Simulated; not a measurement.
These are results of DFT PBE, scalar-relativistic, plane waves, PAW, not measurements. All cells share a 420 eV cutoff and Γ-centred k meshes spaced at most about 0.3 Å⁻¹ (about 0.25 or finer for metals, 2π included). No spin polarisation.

These are static total energies at zero pressure.

Task: Which of these relaxed structures of Ag₃BiAs is the lowest in energy?
A.

```
Ag Bi As
1.0
     0.00000    4.45735    4.46354
     2.96288    0.00000    4.46354
     2.96288    4.45735    0.00000
Ag Bi As
3 1 1
Direct
  0.13464 0.13464 0.36536
  0.63464 0.63464 0.86536
  0.98101 0.98101 0.01899
  0.31083 0.31083 0.68917
  0.68912 0.68912 0.31088
```

B.

```
Ag Bi As
1.0
     2.65716   -3.60183    0.00000
     2.65716    3.60183    0.00000
    -1.94526    0.00000    5.97940
Ag Bi As
3 1 1
Direct
  0.06927 0.93073 0.50000
  0.33786 0.56593 0.76566
  0.43407 0.66214 0.23434
  0.02485 0.97515 0.00000
  0.66721 0.33279 0.50000
```

Result: B. The other, A, lies 32 meV/atom higher. Forms: B C2; A Fmm2. Counting Ag or Bi atoms around As (for each partner element, those within 1.25 times its shortest distance or 1.15 times the sum of covalent radii, where it is the nearest in units of that sum or under 1.3; a plus sign parts groups by distance over the sum of covalent radii): B has As 7; A has As 5+3. Both come from invented guesses. The lowest form computed isn't among them: it has space group I4mm (No. 107), 23.3 Å³/atom and lies 19 meV/atom below the best shown. Even the lowest of the cells shown lies +0.13 eV/atom against the elements.

Spin–orbit coupling, which can matter for Bi, is left out. Cells relaxed within their symmetry can be saddle points. Some types were kept out of the candidates beforehand, so the set may lack a known form.
